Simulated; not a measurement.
# CoSi2/AlP/NiSi2: conductance against the thickness of the layer, part 5 of 6

Aim: the conductance of CoSi2/AlP/NiSi2 junctions as the barrier thickens. The lower electrode is CoSi2 fluorite(111) turned by 180 degrees (type B), the upper one NiSi2 fluorite(111); the barrier is AlP zinc blende(111) (whole bilayers). In the first transport cell, after relaxation, the nearest pair of electrode and barrier is Si–P at 2.30 Å, along the normal, at the lower face and Si–Al at 2.50 Å, along the normal, at the upper one. All share a net of side 3.79 Å, which strains the lower electrode by +0.0 %, the upper one by -1.3 % and the barrier by -2.7 %, against typed lattice constants near PBE's. The first steps treat the bulk electrodes alone.

PBE DFT, plane waves, PAW files (the session's first sound run).

So far, transmission at the Fermi level (a spin, zone mean): step 5 (T(E) of the junction) 0.0243; step 6 (conductance on a fine mesh, atomic planes in the barrier 4, gap between the …) 0.0621; step 7 (conductance, 57 atoms) 0.0185. Also channels of the lower lead: step 5 1.27; step 7 1.29.

## (8) Conductance on a fine mesh, atomic planes in the barrier 8, gap between the electrodes 15.31 Å

Level of this step: PBE DFT, plane waves, PAW files; ballistic transmission by layer matching between semi-infinite leads.

System of this step: CoSi2/AlP/NiSi2. The cell holds 59 atoms: 9 Co, 34 Si, 4 P, 4 Al and 8 Ni. Cell: a = 3.790 Å, b = 3.790 Å, c = 80.510 Å, α = 90.0°, β = 90.0°, γ = 120.0°. Regions: left electrode, 26 atoms (9 Co and 17 Si); barrier, 8 atoms (4 P and 4 Al); right electrode, 25 atoms (17 Si and 8 Ni). Vacuum lies along c.

Barrier layers are added or taken out in the middle, and the relaxed faces stay.

File input.yaml:

```yaml
crystal:
  lattice:
    - [3.79, 0.0, 0.0]
    - [-1.895, 3.2822362803, 0.0]
    - [0.0, 0.0, 80.5096967831]
  atoms:
    - { symbol: Co, position: [0.33333333, 0.66666667, 0.0869460485] }
    - { symbol: Si, position: [0.0, 0.0, 0.0965228156] }
    - { symbol: Si, position: [0.33333333, 0.66666667, 0.1157701] }
    - { symbol: Co, position: [0.0, 0.0, 0.1253468671] }
    - { symbol: Si, position: [0.66666667, 0.33333333, 0.1349236342] }
    - { symbol: Si, position: [0.0, 0.0, 0.1541709187] }
    - { symbol: Co, position: [0.66666667, 0.33333333, 0.1637476858] }
    - { symbol: Si, position: [0.33333333, 0.66666667, 0.1733244528] }
    - { symbol: Si, position: [0.66666667, 0.33333333, 0.1925717373] }
    - { symbol: Co, position: [0.33333333, 0.66666667, 0.2021485044] }
    - { symbol: Si, position: [0.0, 0.0, 0.2117252715] }
    - { symbol: Si, position: [0.33333333, 0.66666667, 0.2309725559] }
    - { symbol: Co, position: [0.0, 0.0, 0.240549323] }
    - { symbol: Si, position: [0.66666667, 0.33333333, 0.2501260901] }
    - { symbol: Si, position: [0.0, 0.0, 0.2693733746] }
    - { symbol: Co, position: [0.66666667, 0.33333333, 0.2789501417] }
    - { symbol: Si, position: [0.33333333, 0.66666667, 0.2885269087] }
    - { symbol: Si, position: [0.66666667, 0.33333333, 0.3077741932] }
    - { symbol: Co, position: [0.33333333, 0.66666667, 0.3173509603] }
    - { symbol: Si, position: [0.0, 0.0, 0.3269277274] }
    - { symbol: Si, position: [0.33333333, 0.66666667, 0.3461750118] }
    - { symbol: Co, position: [0.0, 0.0, 0.3557517789] }
    - { symbol: Si, position: [0.66666667, 0.33333333, 0.365328546] }
    - { symbol: Si, position: [0.0, 0.0, 0.3845758305] }
    - { symbol: Co, position: [0.66666667, 0.33333333, 0.3941525976] }
    - { symbol: Si, position: [0.33333333, 0.66666667, 0.4056971949] }
    - { symbol: P, position: [0.33333333, 0.66666667, 0.4342120055] }
    - { symbol: Al, position: [0.66666667, 0.33333333, 0.4447036929] }
    - { symbol: P, position: [0.66666667, 0.33333333, 0.4742151505] }
    - { symbol: Al, position: [0.0, 0.0, 0.4847517245] }
    - { symbol: P, position: [0.0, 0.0, 0.5143081068] }
    - { symbol: Al, position: [0.33333333, 0.66666667, 0.5248446809] }
    - { symbol: P, position: [0.33333333, 0.66666667, 0.5544010632] }
    - { symbol: Al, position: [0.66666667, 0.33333333, 0.5648700262] }
    - { symbol: Si, position: [0.66666667, 0.33333333, 0.5958734156] }
    - { symbol: Ni, position: [0.0, 0.0, 0.6061249977] }
    - { symbol: Si, position: [0.33333333, 0.66666667, 0.6163613585] }
    - { symbol: Si, position: [0.0, 0.0, 0.6355343013] }
    - { symbol: Ni, position: [0.33333333, 0.66666667, 0.645770662] }
    - { symbol: Si, position: [0.66666667, 0.33333333, 0.6560070228] }
    - { symbol: Si, position: [0.33333333, 0.66666667, 0.6751799656] }
    - { symbol: Ni, position: [0.66666667, 0.33333333, 0.6854163264] }
    - { symbol: Si, position: [0.0, 0.0, 0.6956526871] }
    - { symbol: Si, position: [0.66666667, 0.33333333, 0.7148256299] }
    - { symbol: Ni, position: [0.0, 0.0, 0.7250619907] }
    - { symbol: Si, position: [0.33333333, 0.66666667, 0.7352983514] }
    - { symbol: Si, position: [0.0, 0.0, 0.7544712942] }
    - { symbol: Ni, position: [0.33333333, 0.66666667, 0.764707655] }
    - { symbol: Si, position: [0.66666667, 0.33333333, 0.7749440158] }
    - { symbol: Si, position: [0.33333333, 0.66666667, 0.7941169586] }
    - { symbol: Ni, position: [0.66666667, 0.33333333, 0.8043533193] }
    - { symbol: Si, position: [0.0, 0.0, 0.8145896801] }
    - { symbol: Si, position: [0.66666667, 0.33333333, 0.8337626229] }
    - { symbol: Ni, position: [0.0, 0.0, 0.8439989836] }
    - { symbol: Si, position: [0.33333333, 0.66666667, 0.8542353444] }
    - { symbol: Si, position: [0.0, 0.0, 0.8734082872] }
    - { symbol: Ni, position: [0.33333333, 0.66666667, 0.883644648] }
    - { symbol: Si, position: [0.66666667, 0.33333333, 0.8938810087] }
    - { symbol: Si, position: [0.33333333, 0.66666667, 0.9130539515] }
kpoints:
  mp_grid: { grid: [8, 8, 1] }
scf:
  occupations: { method: fermi_dirac, width: 0.1 }
  max_iter: 150
hamiltonian:
  xc: pbe
output:
  transmission:
    kmesh: [24, 24]
    e_range: [-0.26, 0.27]
    de: 0.0375
    leads: [[11, 14], [45, 48]]
```

Launch:

```bash
$ dft run input.yaml --threads 8 --pin off --max-ram 24576MiB --backend cpu --events-out ev --progress --plain --runs-dir out
```

Numbers of over 12 decimals in the logs are rounded to 6 here.

The log of the run:

```text
[...]
Crystal: 59 atoms, lattice volume = 1001.515 Å³
Basis set: ecut = 420 eV, 19625 PW (Γ)
Bands: 292, of which v1, the nominal top of the filled ones, is band 233 counted from 1 (232 counted from 0)
Symmetry: 6 space group operations
[...]
k-points: 10 of 64 (time reversal used)
[...]
channels       : 1.286458e0 a spin
[...]
slowest decay  : 0.0206 /Å at (0.2917, 0.2500)
[...]
filled         : 22.1 meV under the level at which it is neutral
    channels       : 1.039931e0 a spin
[...]
slowest decay  : 0.0507 /Å at (0.3750, 0.2083)
  junction   : crystal 0 to crystal 1, 20.91 to 59.97 Å
    transmission   : 4.913002e-3 a spin
[...]
resistance     : 3.2449e-1 Ω µm² beyond half of each lead's own
[key lines of the parts left out:]
SCF converged after 13 iterations
Free energy (F): -119664.428575 eV
Fermi energy:    8.748566 eV
```

Run time: 4.5 min. Hardware: 8 threads of Arm Neoverse V2, shared host; peak memory 9.9 GiB; 30 min of CPU time.

G = 3.1e12 S/m² (1/G = 0.326 Ω µm²), 0.27 times the step before of this kind. The largest error estimate is 21 %, from the mesh across the current. In the worse lead the potential repeats within 8.2 meV, which the program lets pass, though it still puts 11 % of error on the junction's conductance through them.

## (9) Conductance, atomic planes in the barrier 12, gap between the electrodes 21.77 Å

System of this step: CoSi2/AlP/NiSi2. The cell holds 63 atoms: 9 Co, 34 Si, 6 P, 6 Al and 8 Ni. Cell: a = 3.790 Å, b = 3.790 Å, c = 86.965 Å, α = 90.0°, β = 90.0°, γ = 120.0°. Regions: left electrode, 26 atoms (9 Co and 17 Si); barrier, 12 atoms (6 P and 6 Al); right electrode, 25 atoms (17 Si and 8 Ni). Vacuum lies along c.

Barrier layers are added or taken out in the middle, and the relaxed faces stay.

File input.yaml:

```yaml
crystal:
  lattice:
    - [3.79, 0.0, 0.0]
    - [-1.895, 3.2822362803, 0.0]
    - [0.0, 0.0, 86.965440302]
  atoms:
    - { symbol: Co, position: [0.33333333, 0.66666667, 0.0804917445] }
    - { symbol: Si, position: [0.0, 0.0, 0.0893575952] }
    - { symbol: Si, position: [0.33333333, 0.66666667, 0.1071760876] }
    - { symbol: Co, position: [0.0, 0.0, 0.1160419384] }
    - { symbol: Si, position: [0.66666667, 0.33333333, 0.1249077891] }
    - { symbol: Si, position: [0.0, 0.0, 0.1427262815] }
    - { symbol: Co, position: [0.66666667, 0.33333333, 0.1515921323] }
    - { symbol: Si, position: [0.33333333, 0.66666667, 0.160457983] }
    - { symbol: Si, position: [0.66666667, 0.33333333, 0.1782764754] }
    - { symbol: Co, position: [0.33333333, 0.66666667, 0.1871423262] }
    - { symbol: Si, position: [0.0, 0.0, 0.1960081769] }
    - { symbol: Si, position: [0.33333333, 0.66666667, 0.2138266693] }
    - { symbol: Co, position: [0.0, 0.0, 0.22269252] }
    - { symbol: Si, position: [0.66666667, 0.33333333, 0.2315583708] }
    - { symbol: Si, position: [0.0, 0.0, 0.2493768632] }
    - { symbol: Co, position: [0.66666667, 0.33333333, 0.2582427139] }
    - { symbol: Si, position: [0.33333333, 0.66666667, 0.2671085647] }
    - { symbol: Si, position: [0.66666667, 0.33333333, 0.2849270571] }
    - { symbol: Co, position: [0.33333333, 0.66666667, 0.2937929078] }
    - { symbol: Si, position: [0.0, 0.0, 0.3026587586] }
    - { symbol: Si, position: [0.33333333, 0.66666667, 0.320477251] }
    - { symbol: Co, position: [0.0, 0.0, 0.3293431017] }
    - { symbol: Si, position: [0.66666667, 0.33333333, 0.3382089525] }
    - { symbol: Si, position: [0.0, 0.0, 0.3560274449] }
    - { symbol: Co, position: [0.66666667, 0.33333333, 0.3648932956] }
    - { symbol: Si, position: [0.33333333, 0.66666667, 0.3755808979] }
    - { symbol: P, position: [0.33333333, 0.66666667, 0.401978956] }
    - { symbol: Al, position: [0.66666667, 0.33333333, 0.4116918094] }
    - { symbol: P, position: [0.66666667, 0.33333333, 0.4390125301] }
    - { symbol: Al, position: [0.0, 0.0, 0.448766938] }
    - { symbol: P, position: [0.0, 0.0, 0.4761292485] }
    - { symbol: Al, position: [0.33333333, 0.66666667, 0.4858836564] }
    - { symbol: P, position: [0.33333333, 0.66666667, 0.5132459669] }
    - { symbol: Al, position: [0.66666667, 0.33333333, 0.5230003748] }
    - { symbol: P, position: [0.66666667, 0.33333333, 0.5503626853] }
    - { symbol: Al, position: [0.0, 0.0, 0.5601170933] }
    - { symbol: P, position: [0.0, 0.0, 0.5874794037] }
    - { symbol: Al, position: [0.33333333, 0.66666667, 0.5971712196] }
    - { symbol: Si, position: [0.33333333, 0.66666667, 0.6258731209] }
    - { symbol: Ni, position: [0.66666667, 0.33333333, 0.6353636928] }
    - { symbol: Si, position: [0.0, 0.0, 0.6448401733] }
    - { symbol: Si, position: [0.66666667, 0.33333333, 0.6625898427] }
    - { symbol: Ni, position: [0.0, 0.0, 0.6720663232] }
    - { symbol: Si, position: [0.33333333, 0.66666667, 0.6815428037] }
    - { symbol: Si, position: [0.0, 0.0, 0.6992924731] }
    - { symbol: Ni, position: [0.33333333, 0.66666667, 0.7087689536] }
    - { symbol: Si, position: [0.66666667, 0.33333333, 0.7182454342] }
    - { symbol: Si, position: [0.33333333, 0.66666667, 0.7359951035] }
    - { symbol: Ni, position: [0.66666667, 0.33333333, 0.745471584] }
    - { symbol: Si, position: [0.0, 0.0, 0.7549480646] }
    - { symbol: Si, position: [0.66666667, 0.33333333, 0.7726977339] }
    - { symbol: Ni, position: [0.0, 0.0, 0.7821742144] }
    - { symbol: Si, position: [0.33333333, 0.66666667, 0.791650695] }
    - { symbol: Si, position: [0.0, 0.0, 0.8094003643] }
    - { symbol: Ni, position: [0.33333333, 0.66666667, 0.8188768448] }
    - { symbol: Si, position: [0.66666667, 0.33333333, 0.8283533254] }
    - { symbol: Si, position: [0.33333333, 0.66666667, 0.8461029947] }
    - { symbol: Ni, position: [0.66666667, 0.33333333, 0.8555794752] }
    - { symbol: Si, position: [0.0, 0.0, 0.8650559558] }
    - { symbol: Si, position: [0.66666667, 0.33333333, 0.8828056251] }
    - { symbol: Ni, position: [0.0, 0.0, 0.8922821056] }
    - { symbol: Si, position: [0.33333333, 0.66666667, 0.9017585862] }
    - { symbol: Si, position: [0.0, 0.0, 0.9195082555] }
kpoints:
  mp_grid: { grid: [8, 8, 1] }
scf:
  occupations: { method: fermi_dirac, width: 0.1 }
  max_iter: 150
hamiltonian:
  xc: pbe
output:
  transmission:
    kmesh: [24, 24]
    e_range: [-0.26, 0.27]
    de: 0.0375
    leads: [[11, 14], [49, 52]]
```

The log of the run:

```text
[...]
Crystal: 63 atoms, lattice volume = 1081.822 Å³
Basis set: ecut = 420 eV, 21195 PW (Γ)
Bands: 304, of which v1, the nominal top of the filled ones, is band 241 counted from 1 (240 counted from 0)
Symmetry: 6 space group operations
[...]
k-points: 10 of 64 (time reversal used)
[...]
channels       : 1.286458e0 a spin
[...]
slowest decay  : 0.0210 /Å at (0.2917, 0.2500)
[...]
filled         : 22.2 meV under the level at which it is neutral
    channels       : 1.050347e0 a spin
[...]
slowest decay  : 0.0508 /Å at (0.3750, 0.2083)
  junction   : crystal 0 to crystal 1, 20.91 to 66.43 Å
    transmission   : 3.392520e-4 a spin
[...]
resistance     : 4.8199e0 Ω µm² beyond half of each lead's own
[key lines of the parts left out:]
SCF converged after 14 iterations
Free energy (F): -122253.243704 eV
Fermi energy:    8.541801 eV
```

The job ended after 4.7 min (8 threads; peak memory 11 GiB).

G = 2.1e11 S/m² (1/G = 4.82 Ω µm²), 0.068 times the step before of this kind. The largest error estimate is 22 %, from the mesh across the current. In the worse lead the potential repeats within 8.1 meV, which the program lets pass, though it still puts 10 % of error on the junction's conductance through them.

## (10) Conductance on a fine mesh, atomic planes in the barrier 14, gap between the electrodes 24.99 Å

System of this step: CoSi2/AlP/NiSi2. The cell holds 65 atoms: 9 Co, 34 Si, 7 P, 7 Al and 8 Ni. Its edges and angles: a = 3.790 Å, b = 3.790 Å, c = 90.193 Å, α = 90.0°, β = 90.0°, γ = 120.0°. Regions: left electrode, 26 atoms (9 Co and 17 Si); barrier, 14 atoms (7 P and 7 Al); right electrode, 25 atoms (17 Si and 8 Ni). Vacuum lies along c.

Barrier layers are added or taken out in the middle, and the relaxed faces stay.

File input.yaml:

```yaml
crystal:
  lattice:
    - [3.79, 0.0, 0.0]
    - [-1.895, 3.2822362803, 0.0]
    - [0.0, 0.0, 90.1933120615]
  atoms:
    - { symbol: Co, position: [0.33333333, 0.66666667, 0.077611076] }
    - { symbol: Si, position: [0.0, 0.0, 0.0861596324] }
    - { symbol: Si, position: [0.33333333, 0.66666667, 0.10334043] }
    - { symbol: Co, position: [0.0, 0.0, 0.1118889864] }
    - { symbol: Si, position: [0.66666667, 0.33333333, 0.1204375428] }
    - { symbol: Si, position: [0.0, 0.0, 0.1376183403] }
    - { symbol: Co, position: [0.66666667, 0.33333333, 0.1461668967] }
    - { symbol: Si, position: [0.33333333, 0.66666667, 0.1547154531] }
    - { symbol: Si, position: [0.66666667, 0.33333333, 0.1718962507] }
    - { symbol: Co, position: [0.33333333, 0.66666667, 0.1804448071] }
    - { symbol: Si, position: [0.0, 0.0, 0.1889933635] }
    - { symbol: Si, position: [0.33333333, 0.66666667, 0.206174161] }
    - { symbol: Co, position: [0.0, 0.0, 0.2147227174] }
    - { symbol: Si, position: [0.66666667, 0.33333333, 0.2232712738] }
    - { symbol: Si, position: [0.0, 0.0, 0.2404520714] }
    - { symbol: Co, position: [0.66666667, 0.33333333, 0.2490006278] }
    - { symbol: Si, position: [0.33333333, 0.66666667, 0.2575491841] }
    - { symbol: Si, position: [0.66666667, 0.33333333, 0.2747299817] }
    - { symbol: Co, position: [0.33333333, 0.66666667, 0.2832785381] }
    - { symbol: Si, position: [0.0, 0.0, 0.2918270945] }
    - { symbol: Si, position: [0.33333333, 0.66666667, 0.3090078921] }
    - { symbol: Co, position: [0.0, 0.0, 0.3175564484] }
    - { symbol: Si, position: [0.66666667, 0.33333333, 0.3261050048] }
    - { symbol: Si, position: [0.0, 0.0, 0.3432858024] }
    - { symbol: Co, position: [0.66666667, 0.33333333, 0.3518343588] }
    - { symbol: Si, position: [0.33333333, 0.66666667, 0.3621394692] }
    - { symbol: P, position: [0.33333333, 0.66666667, 0.3875927838] }
    - { symbol: Al, position: [0.66666667, 0.33333333, 0.3969580299] }
    - { symbol: P, position: [0.66666667, 0.33333333, 0.4233009865] }
    - { symbol: Al, position: [0.0, 0.0, 0.4327063001] }
    - { symbol: P, position: [0.0, 0.0, 0.459089358] }
    - { symbol: Al, position: [0.33333333, 0.66666667, 0.4684946716] }
    - { symbol: P, position: [0.33333333, 0.66666667, 0.4948777296] }
    - { symbol: Al, position: [0.66666667, 0.33333333, 0.5042830431] }
    - { symbol: P, position: [0.66666667, 0.33333333, 0.5306661011] }
    - { symbol: Al, position: [0.0, 0.0, 0.5400714146] }
    - { symbol: P, position: [0.0, 0.0, 0.5664544726] }
    - { symbol: Al, position: [0.33333333, 0.66666667, 0.5758597861] }
    - { symbol: P, position: [0.33333333, 0.66666667, 0.6022428441] }
    - { symbol: Al, position: [0.66666667, 0.33333333, 0.6115878056] }
    - { symbol: Si, position: [0.66666667, 0.33333333, 0.6392625126] }
    - { symbol: Ni, position: [0.0, 0.0, 0.6484134325] }
    - { symbol: Si, position: [0.33333333, 0.66666667, 0.6575507652] }
    - { symbol: Si, position: [0.0, 0.0, 0.6746652028] }
    - { symbol: Ni, position: [0.33333333, 0.66666667, 0.6838025355] }
    - { symbol: Si, position: [0.66666667, 0.33333333, 0.6929398682] }
    - { symbol: Si, position: [0.33333333, 0.66666667, 0.7100543058] }
    - { symbol: Ni, position: [0.66666667, 0.33333333, 0.7191916385] }
    - { symbol: Si, position: [0.0, 0.0, 0.7283289712] }
    - { symbol: Si, position: [0.66666667, 0.33333333, 0.7454434088] }
    - { symbol: Ni, position: [0.0, 0.0, 0.7545807415] }
    - { symbol: Si, position: [0.33333333, 0.66666667, 0.7637180743] }
    - { symbol: Si, position: [0.0, 0.0, 0.7808325119] }
    - { symbol: Ni, position: [0.33333333, 0.66666667, 0.7899698446] }
    - { symbol: Si, position: [0.66666667, 0.33333333, 0.7991071773] }
    - { symbol: Si, position: [0.33333333, 0.66666667, 0.8162216149] }
    - { symbol: Ni, position: [0.66666667, 0.33333333, 0.8253589476] }
    - { symbol: Si, position: [0.0, 0.0, 0.8344962803] }
    - { symbol: Si, position: [0.66666667, 0.33333333, 0.8516107179] }
    - { symbol: Ni, position: [0.0, 0.0, 0.8607480506] }
    - { symbol: Si, position: [0.33333333, 0.66666667, 0.8698853833] }
    - { symbol: Si, position: [0.0, 0.0, 0.8869998209] }
    - { symbol: Ni, position: [0.33333333, 0.66666667, 0.8961371537] }
    - { symbol: Si, position: [0.66666667, 0.33333333, 0.9052744864] }
    - { symbol: Si, position: [0.33333333, 0.66666667, 0.922388924] }
kpoints:
  mp_grid: { grid: [8, 8, 1] }
scf:
  occupations: { method: fermi_dirac, width: 0.1 }
  max_iter: 150
hamiltonian:
  xc: pbe
output:
  transmission:
    kmesh: [24, 24]
    e_range: [-0.26, 0.27]
    de: 0.0375
    leads: [[11, 14], [51, 54]]
```

The log of the run:

```text
[...]
Crystal: 65 atoms, lattice volume = 1121.976 Å³
Basis set: ecut = 420 eV, 21997 PW (Γ)
Bands: 310, of which v1, the nominal top of the filled ones, is band 245 counted from 1 (244 counted from 0)
Symmetry: 6 space group operations
[...]
k-points: 10 of 64 (time reversal used)
[...]
channels       : 1.286458e0 a spin
[...]
slowest decay  : 0.0218 /Å at (0.2917, 0.2500)
[...]
filled         : 22.2 meV under the level at which it is neutral
    channels       : 1.050347e0 a spin
[...]
slowest decay  : 0.0508 /Å at (0.3750, 0.2083)
  junction   : crystal 0 to crystal 1, 20.91 to 69.65 Å
    transmission   : 9.285684e-5 a spin
[...]
resistance     : 1.7542e1 Ω µm² beyond half of each lead's own
[key lines of the parts left out:]
SCF converged after 14 iterations
Free energy (F): -123547.651291 eV
Fermi energy:    8.449537 eV
```

Run time: 5.1 min. Hardware: 8 threads; peak memory 12 GiB; 34 min of CPU time.

G = 5.7e10 S/m² (1/G = 17.5 Ω µm²), 0.27 times the step before of this kind. The largest error estimate is 25 %, from the mesh across the current. In the worse lead the potential repeats within 8.1 meV, which the program lets pass, though it still puts 10 % of error on the junction's conductance through them.

## (11) Comparing the runs

Times are for 8 threads of Arm Neoverse V2, shared host. Results by setting:

| no. | gap between the electrodes (Å) | junction conductance (S/m²) | resistance-area product beyond the leads (Ω um²) | time | memory (GiB) |
| --- | --- | --- | --- | --- | --- |
| 1 | 8.86 | 3.90e13 | 0.02428 | 3.5 min | 9.1 |
| 2 | 12.08 | 1.15e13 | 0.08571 | 4.2 min | 9.4 |
| 3 | 15.31 | 3.07e12 | 0.3245 | 4.5 min | 9.9 |
| 4 | 21.77 | 2.07e11 | 4.820 | 4.7 min | 11 |
| 5 | 24.99 | 5.70e10 | 17.54 | 5.1 min | 12 |

The runs together. Transmission, zone mean against energy, zero at the Fermi level:

| energy (eV) | 8.86 | 12.08 | 15.31 | 21.77 | 24.99 |
| --- | --- | --- | --- | --- | --- |
| -0.260 | 0.0590 | 0.0175 | 0.00534 | 4.0e-4 | 1.1e-4 |
| -0.223 | 0.0670 | 0.0227 | 0.00423 | 3.5e-4 | 9.3e-5 |
| -0.185 | 0.0609 | 0.0177 | 0.00410 | 3.2e-4 | 8.6e-5 |
| -0.147 | 0.0748 | 0.0208 | 0.00537 | 3.6e-4 | 1.0e-4 |
| -0.110 | 0.0799 | 0.0212 | 0.00584 | 3.5e-4 | 9.9e-5 |
| -0.072 | 0.0650 | 0.0179 | 0.00490 | 3.2e-4 | 9.0e-5 |
| -0.035 | 0.0643 | 0.0184 | 0.00501 | 3.3e-4 | 9.2e-5 |
| 0.003 | 0.0621 | 0.0185 | 0.00491 | 3.4e-4 | 9.3e-5 |
| 0.040 | 0.0555 | 0.0170 | 0.00451 | 3.1e-4 | 8.5e-5 |
| 0.077 | 0.0615 | 0.0192 | 0.00494 | 3.4e-4 | 9.2e-5 |
| 0.115 | 0.0693 | 0.0210 | 0.00543 | 3.8e-4 | 1.0e-4 |
| 0.152 | 0.0775 | 0.0226 | 0.00588 | 4.1e-4 | 1.1e-4 |
| 0.190 | 0.0773 | 0.0198 | 0.00529 | 3.7e-4 | 1.0e-4 |
| 0.228 | 0.0718 | 0.0190 | 0.00552 | 3.9e-4 | 1.1e-4 |
| 0.265 | 0.0669 | 0.0188 | 0.00608 | 4.7e-4 | 1.4e-4 |

## (12) Fit against thickness

This step: Fit of the logarithm of the conductance against the barrier's thickness, from PBE DFT, plane waves, PAW files.

No new run: the logarithm is fitted against the thickness.

Numbers from this step:

```yaml
decay_constant_of_the_conductance: 0.41 Å⁻¹
r_m_s_misfit_of_ln_g: 0.04
```

From the end points alone, β = ln(3.9e+13 / 5.7e+10) / 16.13 Å = 6.53 / 16.13 Å = 0.40 Å⁻¹.

(Continued in part 6 of 6.)

[Logs are printed without paths, hosts, clocks, repeated set-up lines and the standing remarks that a program may print on its own settings, such as how far it seeks lower states.]

[Hosts, paths, dates, database ids (printed as entryN), source tags and the programs' standing remarks are cut or masked in the printed files.]
